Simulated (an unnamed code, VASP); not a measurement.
**InSe: VASP beside the unnamed code**

Wanted: the spread between two codes on one cell, functional and k mesh. The cell is taken from a series of runs on this material, whose earlier steps may have relaxed, scaled, displaced or heated it; both programs get it as it stands.

Calculated with the unnamed code; plane waves, with VASP 6.6.1 beside it; PBEsol, spin-orbit coupling.

### 1. Set-up

The cell holds 8 atoms: 4 In and 4 Se. Cell: a = 3.957 Å, b = 3.957 Å, c = 50.100 Å, α = 90.0°, β = 90.0°, γ = 120.0°. It derives from In1Se1. Vacuum lies along c.

Structure file:

```xyz
8
Lattice="3.9572 0.0000 0.0000 -1.9786 3.4270 0.0000 0.0000 0.0000 50.1000" Properties=species:S:1:pos:R:3
In    0.0000    2.2847   22.3811
In    0.0000    2.2847   19.6287
In    3.9572    0.0000   30.4712
In    3.9572    0.0000   27.7190
Se    1.9786    1.1423   23.6733
Se    1.9786    1.1423   18.3326
Se    0.0000    2.2847   31.7674
Se    0.0000    2.2847   26.4285
```

### 2. VASP: single point, PBEsol, spin-orbit coupling

With cell and atoms fixed, the geometry can't cause a difference; cores, projectors, grids and the points listed under the comparison can.

Lines of VASP's logs that name or quote its potential files are left out.

Input file INCAR:

```
SYSTEM = InSe
PREC = Accurate
ENCUT = 400
EDIFF = 1E-06
NELM = 200
ISMEAR = -1
SIGMA = 0.02
LREAL = .FALSE.
ALGO = Normal
GGA = PS
LNONCOLLINEAR = .TRUE.
MAGMOM = 0 0 0 0 0 0 0 0 0 0 0 0 0 0 0 0 0 0 0 0 0 0 0 0
NBANDS = 94
GGA_COMPAT = .FALSE.
LASPH = .TRUE.
LSORBIT = .TRUE.
LORBIT = 11
LWAVE = .FALSE.
LCHARG = .FALSE.
ISIF = 2
LDIPOL = .TRUE.
IDIPOL = 3
DIPOL = 0.5 0.5 0.5
LVHAR = .TRUE.
EFERMI = MIDGAP
NELMDL = -8
KPAR = 2
```

Input file POSCAR:

```
InSe
1.0
    3.9571660273      0.0000000000      0.0000000000
   -1.9785830136      3.4270063066      0.0000000000
    0.0000000000      0.0000000000     50.1000000000
In Se
4 4
Direct
    0.3333333333      0.6666666667      0.4467282312
    0.3333333333      0.6666666667      0.3917902105
    1.0000000000      0.0000000000      0.6082083365
    1.0000000000      0.0000000000      0.5532742496
    0.6666666666      0.3333333334      0.4725205434
    0.6666666666      0.3333333334      0.3659201593
    0.3333333333      0.6666666667      0.6340798407
    0.3333333333      0.6666666667      0.5275149066
```

Input file KPOINTS:

```
Automatic mesh
0
Gamma
6 6 1
0 0 0
```

The projector-augmented-wave data sets are In_d and Se (PBE family, release 64).

Run with:

```
> mpirun -np 2 vasp_ncl
```

Numbers of over 12 decimals in the logs are rounded to 6 here.

Log:

```text
[banner, memory and clock lines left out]
running    2 mpi-ranks, on    1 nodes
 distrk:  each k-point on    1 cores,    2 groups
 distr:  one band on    1 cores,    1 groups

 POSCAR found type information on POSCAR InSe
 POSCAR found :  2 types and       8 ions
|                                                                             |
|               ----> ADVICE to this user running VASP <----                  |
|                                                                             |
|     You enforced a specific xc type in the INCAR file but a different       |
|     [... a line on the potential file left out ...]
|     I HOPE YOU KNOW WHAT YOU ARE DOING!                                     |
|                                                                             |

 LDA part: xc-table for (Slater+PW92), standard interpolation
|                                                                             |
|           W    W    AA    RRRRR   N    N  II  N    N   GGGG   !!!           |
|           W    W   A  A   R    R  NN   N  II  NN   N  G    G  !!!           |
|           W    W  A    A  R    R  N N  N  II  N N  N  G       !!!           |
|           W WW W  AAAAAA  RRRRR   N  N N  II  N  N N  G  GGG   !            |
|           WW  WW  A    A  R   R   N   NN  II  N   NN  G    G                |
|           W    W  A    A  R    R  N    N  II  N    N   GGGG   !!!           |
|                                                                             |
|     One of the lattice vectors is very long (>50 A), but AMIN is rather     |
|     large. This can spoil convergence since charge sloshing might occur     |
|     along the long lattice vector. If problems with convergence are         |
|     observed, try to decrease AMIN to a smaller value (e.g. 0.01).          |
|     Note: This warning only applies if the self-consistency cycle is        |
|     used.                                                                   |
|                                                                             |

 POSCAR, INCAR and KPOINTS ok, starting setup
 FFT: planning ... GRIDC
 FFT: planning ... GRID_SOFT
 FFT: planning ... GRID
 WAVECAR not read
 entering main loop
       N       E                     dE             d eps       ncg     rms          rms(c)
DAV:   1     0.631255970288E+03    0.63126E+03   -0.27405E+04  2336   0.110E+03
DAV:   2     0.474539242623E+02   -0.58380E+03   -0.57218E+03  2260   0.312E+02
DAV:   3    -0.286094863887E+02   -0.76063E+02   -0.75160E+02  2336   0.153E+02
DAV:   4    -0.321431422023E+02   -0.35337E+01   -0.35211E+01  2274   0.351E+01
DAV:   5    -0.322606031008E+02   -0.11746E+00   -0.11741E+00  2400   0.636E+00
DAV:   6    -0.322664305188E+02   -0.58274E-02   -0.58273E-02  3074   0.129E+00
DAV:   7    -0.322665921251E+02   -0.16161E-03   -0.16160E-03  2944   0.196E-01
DAV:   8    -0.322665994463E+02   -0.73212E-05   -0.73209E-05  2938   0.401E-02    0.960E+00
DAV:   9    -0.313944581330E+02    0.87214E+00   -0.14461E+00  2498   0.189E+01    0.600E+00
DAV:  10    -0.313333280704E+02    0.61130E-01   -0.10638E+00  2736   0.691E+00    0.176E+00
DAV:  11    -0.313264863180E+02    0.68418E-02   -0.10919E-01  2560   0.327E+00    0.109E+00
DAV:  12    -0.313230115022E+02    0.34748E-02   -0.22777E-02  2568   0.119E+00    0.660E-01
DAV:  13    -0.313228969828E+02    0.11452E-03   -0.60195E-03  2270   0.527E-01    0.196E-01
DAV:  14    -0.313228932359E+02    0.37469E-05   -0.58630E-04  2680   0.249E-01    0.947E-02
[...]
DAV:  22    -0.313230850515E+02   -0.42455E-04   -0.20968E-06  1562   0.499E-03    0.115E-03
DAV:  23    -0.313230961085E+02   -0.11057E-04   -0.20001E-07  1440   0.490E-03    0.101E-03
DAV:  24    -0.313231091554E+02   -0.13047E-04   -0.21753E-07  1412   0.256E-03    0.757E-04
DAV:  25    -0.313231187265E+02   -0.95711E-05   -0.11499E-07  1384   0.346E-03    0.480E-04
DAV:  26    -0.313231233540E+02   -0.46275E-05   -0.61798E-08  1344   0.105E-03    0.584E-04
DAV:  27    -0.313231273136E+02   -0.39596E-05   -0.30247E-08  1304   0.177E-03    0.188E-04
DAV:  28    -0.313231291247E+02   -0.18111E-05   -0.61470E-08  1324   0.964E-04    0.143E-04
DAV:  29    -0.313231298181E+02   -0.69341E-06   -0.46226E-09  1220   0.464E-04
   1 F= -.31323130E+02 E0= -.31323130E+02  d E =-.708763E-13  mag=    -0.0000     0.0000     0.0000
```

Parts of OUTCAR (step 2):

```text
ion  position               nearest neighbor table
   1  0.333  0.667  0.447-   5 2.62   5 2.62   5 2.62   2 2.75
   2  0.333  0.667  0.392-   6 2.63   6 2.63   6 2.63   1 2.75
   3  0.000  0.000  0.608-   7 2.63   7 2.63   7 2.63   4 2.75
   4  0.000  0.000  0.553-   8 2.62   8 2.62   8 2.62   3 2.75
   5  0.667  0.333  0.473-   1 2.62   1 2.62   1 2.62
   6  0.667  0.333  0.366-   2 2.63   2 2.63   2 2.63
   7  0.333  0.667  0.634-   3 2.63   3 2.63   3 2.63
   8  0.333  0.667  0.528-   4 2.62   4 2.62   4 2.62

  LATTYP: Found a hexagonal cell.
 ALAT       =     3.9571660273
 C/A-ratio  =    12.6605756884

 Subroutine GETGRP returns: Found  6 space group operations
 (whereof  6 operations were pure point group operations)

The static configuration has the point symmetry C_3v.

 Found     10 irreducible k-points:

   k-points           NKPTS =     10   k-points in BZ     NKDIM =     10   number of bands    NBANDS=     94

   dimension x,y,z NGX =    28 NGY =   28 NGZ =  336
   dimension x,y,z NGXF=    56 NGYF=   56 NGZF=  672

   ENCUT  =  400.0 eV  29.40 Ry    5.42 a.u.   6.45  6.45 81.70*2*pi/ulx,y,z

   NELECT =      76.0000    total number of electrons

 k-points in reciprocal lattice and weights: Automatic mesh
   0.00000000  0.00000000  0.00000000       0.028
   0.16666667 -0.00000000  0.00000000       0.083
  -0.16666667  0.00000000  0.00000000       0.083
   0.33333333 -0.00000000  0.00000000       0.083
  -0.33333333  0.00000000  0.00000000       0.083
   0.50000000 -0.00000000  0.00000000       0.083
   0.16666667  0.16666667  0.00000000       0.167
   0.33333333  0.16666667  0.00000000       0.167
  -0.33333333 -0.16666667  0.00000000       0.167
   0.33333333  0.33333333  0.00000000       0.056

 dipolmoment           0.000000      0.000000      0.001001 electrons x Angstroem

 average (electrostatic) potential at core
       1-103.0617       2-103.0437       3-103.0263       4-103.0433       5 -60.1067
       6 -60.0312       7 -60.0162       8 -60.0945

 E-fermi :  -1.8816

 k-point     1 :       0.0000    0.0000    0.0000
  band No.  band energies     occupation
    ...
     72      -3.0373      1.00000
     73      -2.9647      1.00000
     74      -2.9647      1.00000
     75      -2.4909      1.00000
     76      -2.4909      1.00000
     77      -1.3073      0.00000
     78      -1.3073      0.00000
     79      -0.5136      0.00000
     80      -0.5136      0.00000
     81       0.0836      0.00000
    ...

 k-point     2 :       0.1667   -0.0000    0.0000
  band No.  band energies     occupation
    ...
     72      -3.3828      1.00000
     73      -3.0242      1.00000
     74      -3.0230      1.00000
     75      -2.4626      1.00000
     76      -2.4559      1.00000
     77      -0.2213      0.00000
     78      -0.2206      0.00000
     79       0.0354      0.00000
     80       0.0415      0.00000
     81       0.6841      0.00000
    ...

 k-point     3 :      -0.1667    0.0000    0.0000
  band No.  band energies     occupation
    ...
     72      -3.3828      1.00000
     73      -3.0242      1.00000
     74      -3.0230      1.00000
     75      -2.4626      1.00000
     76      -2.4559      1.00000
     77      -0.2213      0.00000
     78      -0.2206      0.00000
     79       0.0354      0.00000
     80       0.0415      0.00000
     81       0.6841      0.00000
    ...

  Total        2.0867544      2.0867544      1.5805120      0.0000000      0.0000000      0.0000000
  in kB        4.9209055      4.9209055      3.7271038      0.0000000      0.0000000      0.0000000
  external PRESSURE =       4.5229716 kB  Pullay stress =       0.0000000 kB

  energy-cutoff  :      400.00
  volume of cell :      679.42
      direct lattice vectors                 reciprocal lattice vectors
     3.957166027  0.000000000  0.000000000     0.252706102  0.145899936  0.000000000
    -1.978583014  3.427006307  0.000000000     0.000000000  0.291799872  0.000000000
     0.000000000  0.000000000 50.100000000     0.000000000  0.000000000  0.019960080

 POSITION                                       TOTAL-FORCE (eV/Angst)
 -----------------------------------------------------------------------------------
     -0.00000      2.28467     22.38108         0.000000     -0.000000     -0.059701
     -0.00000      2.28467     19.62869        -0.000000      0.000000     -0.028653
      0.00000      0.00000     30.47124         0.000000      0.000000      0.027688
      0.00000      0.00000     27.71904         0.000000     -0.000000      0.055832
      1.97858      1.14234     23.67328         0.000000     -0.000000      0.017749
      1.97858      1.14234     18.33260         0.000000     -0.000000     -0.082208
     -0.00000      2.28467     31.76740        -0.000000      0.000000      0.082981
     -0.00000      2.28467     26.42850        -0.000000     -0.000000     -0.013687
 -----------------------------------------------------------------------------------
    total drift:                                0.000002     -0.000001     -0.002441

  FREE ENERGIE OF THE ION-ELECTRON SYSTEM (eV)
  ---------------------------------------------------
  free  energy   TOTEN  =       -31.3231298181 eV

  energy  without entropy=      -31.3231298181  energy(sigma->0) =      -31.32312982

 vacuum level on the upper side and lower side of the slab         3.165         3.152

 Spin-Orbit-Coupling matrix elements
 Ion:    1  E_soc:     -0.0719594
 Ion:    2  E_soc:     -0.0717859
 Ion:    3  E_soc:     -0.0717953
 Ion:    4  E_soc:     -0.0720363
 Ion:    5  E_soc:     -0.0410492
 Ion:    6  E_soc:     -0.0410915
 Ion:    7  E_soc:     -0.0411360
 Ion:    8  E_soc:     -0.0410968

 total charge
# of ion       s       p       d       tot
------------------------------------------
    1        0.859   0.699   9.888  11.446
    2        0.857   0.698   9.888  11.442
    3        0.857   0.698   9.888  11.443
    4        0.859   0.702   9.888  11.449
    5        1.478   2.331   0.026   3.834
    6        1.472   2.338   0.023   3.834
    7        1.472   2.338   0.023   3.834
    8        1.477   2.332   0.027   3.835
--------------------------------------------------
tot          9.330  12.136  39.651  61.118

 magnetization (x)
# of ion       s       p       d       tot
------------------------------------------
    1        0.000  -0.000   0.000  -0.000
    2        0.000   0.000   0.000   0.000
    3       -0.000   0.000   0.000   0.000
    4        0.000   0.000   0.000   0.000
    5        0.000   0.000   0.000   0.000
    6       -0.000  -0.000   0.000  -0.000
    7        0.000   0.000   0.000   0.000
    8        0.000   0.000  -0.000   0.000
--------------------------------------------------
tot         -0.000   0.000  -0.000   0.000

 magnetization (y)
# of ion       s       p       d       tot
------------------------------------------
    1        0.000   0.000   0.000   0.000
    2        0.000   0.000   0.000   0.000
    3        0.000   0.000   0.000   0.000
    4        0.000   0.000   0.000   0.000
    5        0.000   0.000   0.000   0.000
    6        0.000   0.000   0.000   0.000
    7        0.000   0.000   0.000   0.000
    8        0.000   0.000   0.000   0.000
--------------------------------------------------
tot          0.000   0.000   0.000   0.000

 magnetization (z)
# of ion       s       p       d       tot
------------------------------------------
    1        0.000  -0.000   0.000   0.000
    2       -0.000   0.000  -0.000  -0.000
    3        0.000   0.000   0.000   0.000
    4       -0.000  -0.000   0.000  -0.000
    5        0.000   0.000   0.000   0.000
    6        0.000   0.000   0.000   0.000
    7        0.000   0.000   0.000   0.000
    8        0.000   0.000   0.000   0.000
--------------------------------------------------
tot         -0.000   0.000   0.000   0.000

[... 3 further parts left out ...]
```

(Continued in part 2 of 2.)

[Lines on the potential files, build, host, timing and source positions are cut from VASP's logs without a mark.]

[Logs are printed without paths, hosts, clocks, repeated set-up lines and the standing remarks that a program may print on its own settings, such as how far it seeks lower states.]

[Hosts, paths, dates, database ids (printed as entryN), source tags and the programs' standing remarks are cut or masked in the printed files.]

[VASP runs that did not converge can be left out without a line of their own.]
